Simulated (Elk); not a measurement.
# Ir (bcc type) with the speed of light scaled

```xyz
1
Lattice="-1.5365 1.5365 1.5365 1.5365 -1.5365 1.5365 1.5365 1.5365 -1.5365" Properties=species:S:1:pos:R:3 pbc="T T T"
Ir    0.0000    0.0000    0.0000
```

This is a prototype cell at a chosen volume, and whether it is the ground state is a separate question.

Computed with Elk 11.2.3 (with local patches); functional PBE, scalar-relativistic. Settings: a Γ-centred 18×18×18 k mesh, Fermi–Dirac smearing of 0.082 eV, R·Kmax = 7.5, lmax = 8, sphere radii Ir 2.39 bohr, no spin polarisation. Methods: all-electron APW+lo with Dirac cores.

Spin–orbit coupling is left out of the bands (the Dirac cores keep it), which matters for the heavy atoms. Elk's basis wasn't converged run by run.

The speed of light is multiplied by the factor in the first column at a fixed cell: 100 is the non-relativistic limit, and factors under 1 make relativity stronger than in nature. Core levels are depths below the Fermi level (valence top where gapped); d and s states are counted within 12 eV under the Fermi level.

```tsv
c/c0	N(EF), interpolated DOS (states/eV/atom)	Ir 5s (eV)	Ir 4p splitting (eV)	centre of filled d (eV)	filled s in the sphere (e)	sphere electrons − Z, Ir
1	2.32	92.4	84.31	?	0.42	-1.934
1.3	2.09	82.6	44.74	-3.05	0.36	-1.888
1.5	2.02	79.5	32.39	-3.03	0.34	-1.870
3	1.85	73.3	7.48	-2.99	0.30	?
100	?	71.4	0.01	-2.97	0.28	-1.810
```

Question: Give the missing entry: row "3", column "sphere electrons − Z, Ir".

Answer: -1.826.

Question: What belongs in the row "1", column "centre of filled d (eV)"?

Answer: -3.10.

Question: Fill in "N(EF), interpolated DOS (states/eV/atom)" for the row "100".

Answer: 1.79.

Run times: 5 timed runs behind this needed 35 to 40 s of wall time each (median 38 s), on one thread of Arm Neoverse V1. Launch command: `OMP_NUM_THREADS=1 elk`. The hosts were shared, so the times are rough.
